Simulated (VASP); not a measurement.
## GdSe: single point with r2SCAN+U

The system is GdSe.

```
Gd Se
1.0
     0.00000    3.18823    3.18823
     3.18823    0.00000    3.18823
     3.18823    3.18823    0.00000
Gd Se
1 1
Direct
  0.00000 0.00000 0.00000
  0.25000 0.25000 0.25000
```

The cell comes from a database or a generator and needn't be the stable form of this composition.

```
Program             : VASP 6.6.1
Task                : single point
Functional          : r2SCAN
Potentials or basis : VASP PAW PBE potentials, release 64 (Gd, Se)
Cutoff              : 520 eV
k mesh              : 5 × 5 × 5
Occupations         : gaussian, width 0.05 eV
Spin                : collinear spin, ferromagnetic start
Starting moments    : [7.0, 0.0] μB
Fixed moment        : 2 μB
Hubbard terms       : Gd f U = 7 eV
```

```json
{
 "Pressure": "12.4 GPa",
 "Net moment": "2.00 μB per cell",
 "Site moments": "Gd +5.83; Se -1.33 μB",
 "Valence electrons inside the program's atomic spheres": "Gd 15.43; Se 3.70"
}
```

Eigenvalues of the final occupation matrices:
| site | spin | trace | eigenvalues |
| --- | --- | --- | --- |
| site 1 f | 1 | 6.92 | 0.99 0.99 0.99 0.99 0.99 0.99 0.99 |
| site 1 f | 2 | 0.05 | 0.00 0.00 0.00 0.01 0.01 0.01 0.02 |

Run time: 5.5 min on 1 thread of AMD EPYC 9R45 96-Core Processor (Zen 5) (shared host), peak memory 0.26 GiB.

Caveat: the moment is held away from its start; the PAW data sets were made with another functional, which shifts forces and pressure a little; spin-orbit coupling is left out, which moves the levels of the heavy elements; the total moment is fixed, so each spin has its own Fermi level; a cell with one magnetic atom can't hold antiferromagnetic order, which such compounds often take. The state reached can hang on the start; a lower one may exist.
